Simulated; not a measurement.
EuGa4 in the BaAl4-type structure

Level of theory: DFT, PBE+U (U_eff = 6 eV on Eu 4f), scalar-relativistic, collinear spin; plane waves to 420 eV with PAW datasets, Γ-centred 8×8×8 mesh, 0.05 eV Gaussian smearing; PAW files: the program's generated set soft_2.

```yaml
crystal:
  lattice:
    - [-2.22041, 2.22041, 5.38917]
    - [2.22041, -2.22041, 5.38917]
    - [2.22041, 2.22041, -5.38917]
  atoms:
    - { symbol: Eu, position: [0.00000, 0.00000, 0.00000] }
    - { symbol: Ga, position: [0.75000, 0.25000, 0.50000] }
    - { symbol: Ga, position: [0.25000, 0.75000, 0.50000] }
    - { symbol: Ga, position: [0.38322, 0.38322, 0.00000] }
    - { symbol: Ga, position: [0.61678, 0.61678, 0.00000] }
```

The start was a prototype's sites filled with these elements; the Crystallography Open Database holds the compound in this structure.

Magnetic state: ferromagnetic, site spin moments Eu 6.95 μB.

The run above is the reference. The same cell was run again with other input settings; several of them aren't fit for production, so the rows show the settings' effect and aren't properties of the material.

| keys changed | outcome | ΔE (meV/atom) | P (GPa) | gap on the mesh (eV) | cell moment (μB) | largest force component (eV/Å) | SCF iterations | rough core-seconds | new warnings |
| --- | --- | --- | --- | --- | --- | --- | --- | --- | --- |
| none (reference) | converged | 0.0 | 0.0 | metal | 7.05 | 0.002 | – | – | – |
| hamiltonian.xc: "pbe" → "r2scan"; accuracy: "high" | converged | – | -2.1 | metal | 7.04 | 0.076 | 24 | 210 | cutoff below recommended |
| hamiltonian.xc: "pbe" → "rpbe"; scf.lower_state_search: "standard" | converged | – | 2.1 | metal | 7.05 | 0.015 | 14 | 170 | – |
| kpoints.mp_grid.grid: [8, 8, 8] → [6, 6, 6]; crystal.symmetry: {"detect": false} | converged | -2.4 | 0.0 | metal | 7.05 | 0.099 | 14 | 280 | – |
| scf.occupations.width: 0.05 → 0.3 | converged | -0.2 | 0.1 | metal | 7.04 | 0.026 | 14 | 90 | – |
| kpoints.mp_grid.grid: [8, 8, 8] → [6, 6, 6] | converged | -2.4 | 0.0 | metal | 7.05 | 0.099 | 13 | 50 | – |
| hamiltonian.hubbard: {"sites": [{"species": "Eu", "l": "f", "u_eff": 6.0}]} → {"sites": [{"species": "Eu", "l": "f", "u_eff": 4.0}], "double_counting": "fll"} | converged | – | -0.2 | metal | 7.04 | 0.008 | 14 | 90 | – |
| scf.algorithm: "direct_min"; scf.eigensolver.kind: "davidson" | converged | 0.0 | 0.0 | metal | 7.05 | 0.002 | 13 | 220 | – |
| scf.mixing.algorithm: "msr1"; scf.mixing.beta: 0.2; scf.mixing.ndim: 16 | converged | 0.0 | 0.0 | metal | 7.05 | 0.002 | 14 | 100 | – |

ΔE is the energy with the smearing extrapolated to zero. It is left out where the change alters the Hamiltonian or the spin treatment. The varied runs start from atomic densities (corrected by the program's trained start where that serves), with the default search for lower states unless a row changes it, while the reference went on from a saved state, so a magnet may end in another state whatever the setting.

Question: What happens with these changes: scf.n_extra_bands: 2?

Answer: outcome refused, SCF iterations 0, rough core-seconds 0.13. Message: inconsistent input (scf.n_extra_bands): n_bands = 37 cannot host the net starting moment |Σ_I m_I| = 7.0000 μB: with N_el = 69 the majority spin channel must hold (N_el + |M|)/2 = 38.0000 electrons at no more than one per band — at least 38 bands (37 bands cap the reachable moment at 2·n_bands − N_el = 5.0000 μB); …

Of the reference: No spin–orbit coupling, a notable omission for heavy elements. The run wasn't fully tested for a lower electronic state. Site moments are of spin, integrated over atomic spheres. No antiparallel order was tried.

Hardware used for the timed runs behind this: 4 threads of Arm Neoverse V2. The machines were shared with other jobs. The program was a development build.
